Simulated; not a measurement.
Method: DFT PBE, scalar-relativistic, plane waves, PAW. Settings: cutoff 420 eV, Γ-centred meshes spaced at most about 0.3 Å⁻¹ (2π included), Gaussian smearing. No spin polarisation in the final relaxations.

All energies are static (0 K, no zero-point motion).

Two forms of SrBr2 were relaxed alike.

A.

```
CELL_PARAMETERS angstrom
5.02904 0.00000 0.00000
0.00000 5.02904 0.00000
0.00000 0.00000 7.83606
ATOMIC_POSITIONS crystal
Sr 0.00000 0.50000 0.76153
Sr 0.50000 0.00000 0.23847
Br 0.00000 0.00000 0.00000
Br 0.50000 0.50000 0.00000
Br 0.00000 0.50000 0.37508
Br 0.50000 0.00000 0.62492
```

B.

```
CELL_PARAMETERS angstrom
15.62179 0.00000 0.00000
0.00000 3.71992 3.70306
0.00000 -3.71992 3.70306
ATOMIC_POSITIONS crystal
Sr 0.13249 0.41844 0.16898
Sr 0.63249 0.66898 0.91844
Sr 0.86751 0.16898 0.41844
Sr 0.36751 0.91844 0.66898
Br 0.26723 0.92145 0.16613
Br 0.73277 0.16613 0.92145
Br 0.23277 0.42145 0.66613
Br 0.76723 0.66613 0.42145
Br 0.95443 0.40037 0.92172
Br 0.45443 0.42172 0.90037
Br 0.04557 0.92172 0.40037
Br 0.54557 0.90037 0.42172
```

Question: Which is lower in energy, and by how much?

Answer: B is lower, by 33 meV/atom. A has space group P4/nmm (No. 129), 33.0 Å³/atom and a gap of 3.70 eV on its mesh; B has space group Aea2 (No. 41), 35.9 Å³/atom and a gap of 4.00 eV. Counting Br atoms around Sr (those within 1.25 times the shortest such distance or 1.15 times the sum of covalent radii; a plus sign parts nearer from farther groups), A has Sr 5+4 and B has Sr 7. The lower one is the more open, so pressure narrows the difference. In A, around Sr lie 5 Br at 3.03–3.13 Å and 4 Br at 3.71 Å; Br on a site of symmetry -4m2 has 4 Sr at 3.13 Å, 4 Br at 3.56 Å and 4 Br at 3.87 Å; Br on a site of symmetry 4mm has 1 Sr at 3.03 Å, 4 Sr at 3.71 Å and 8 Br at 3.87–4.06 Å. In B, around Sr lie 7 Br at 3.04–3.38 Å; around Br on its first site lie 2 Sr at 3.04–3.07 Å, 2 Sr at 3.35–3.38 Å and 5 Br at 3.67–3.76 Å; Br on its second site has 3 Sr at 3.07–3.20 Å and 2 Br at 3.67–3.84 Å. Both come from invented guesses. The part of the Crystallography Open Database at hand lists SrBr2 in space groups No. 62, 85; no cell shown has one of them.

Kohn–Sham gaps at this level usually fall short of measured ones. Cells relaxed within their symmetry can be saddle points. The Aea2 cell of SrBr2 came from shaking the P4/nmm one.

Time and hardware: of two of the runs behind this (PBE cell relaxation; inputs of 6 to 12 atoms), the shorter needed 44 s of wall time and the longer 84 s, on one thread of Arm Neoverse V1. Launch command: `dft run input.yaml --threads 1 --pin off --max-ram 2048MiB --backend cpu --events-out ev --progress --plain --runs-dir out`. The hosts were shared, so the times are rough. The program was a development build.
